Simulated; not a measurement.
Computed with DFT PBE, scalar-relativistic, plane waves, PAW. All cells share a 420 eV cutoff and Γ-centred k meshes spaced at most about 0.3 Å⁻¹ (about 0.25 or finer for metals, 2π included). No spin polarisation.

These are static total energies at zero pressure.

Two relaxed structures of AlGa2Sb3:

A.

```yaml
crystal:
  lattice:
    - [4.39740, 0.00000, 0.00000]
    - [-2.19870, 3.80826, 0.00000]
    - [0.00000, 0.00000, 10.76708]
  atoms:
    - { symbol: Al, position: [0.33333, 0.66667, 0.41633] }
    - { symbol: Ga, position: [0.00000, 0.00000, 0.75043] }
    - { symbol: Ga, position: [0.66667, 0.33333, 0.08298] }
    - { symbol: Sb, position: [0.00000, 0.00000, 0.99999] }
    - { symbol: Sb, position: [0.33333, 0.66667, 0.66695] }
    - { symbol: Sb, position: [0.66667, 0.33333, 0.33333] }
```

B.

```yaml
crystal:
  lattice:
    - [4.38265, 0.00000, 0.00000]
    - [-2.19132, 3.79549, 0.00000]
    - [0.00000, 0.00000, 21.66547]
  atoms:
    - { symbol: Al, position: [0.66667, 0.33333, 0.83320] }
    - { symbol: Al, position: [0.33333, 0.66667, 0.33320] }
    - { symbol: Ga, position: [0.66667, 0.33333, 0.16677] }
    - { symbol: Ga, position: [0.66667, 0.33333, 0.50037] }
    - { symbol: Ga, position: [0.33333, 0.66667, 0.00037] }
    - { symbol: Ga, position: [0.33333, 0.66667, 0.66677] }
    - { symbol: Sb, position: [0.66667, 0.33333, 0.29141] }
    - { symbol: Sb, position: [0.66667, 0.33333, 0.62492] }
    - { symbol: Sb, position: [0.66667, 0.33333, 0.95822] }
    - { symbol: Sb, position: [0.33333, 0.66667, 0.12492] }
    - { symbol: Sb, position: [0.33333, 0.66667, 0.45822] }
    - { symbol: Sb, position: [0.33333, 0.66667, 0.79141] }
```

Question: Which form is favoured at zero pressure, and by what margin per atom?

Answer: A is lower, by 11 meV/atom. A has Al and Ga ordered on zinc blende sites, space group P3m1 (No. 156), 30.1 Å³/atom and a gap of 0.06 eV on its mesh; B has Al and Ga ordered on wurtzite sites, space group P6_3mc (No. 186), 30.0 Å³/atom and no gap. Counting Sb atoms around Al and Ga (those within 1.25 times the shortest such distance or 1.15 times the sum of covalent radii, 1.27 where that leaves under three), A and B both have Al 4, Ga 4. Both come from invented guesses. Shaken at random and relaxed again, A came back. Shaken at random and relaxed again, B came back. Checks on A: no imaginary mode on a 2×2×1 q mesh.

The k mesh leaves some 4 meV/atom of noise in the energy of each metallic cell. Spin–orbit coupling, which can matter for Sb, is left out. The zero gap of P6_3mc may come from the functional, which often closes small gaps.
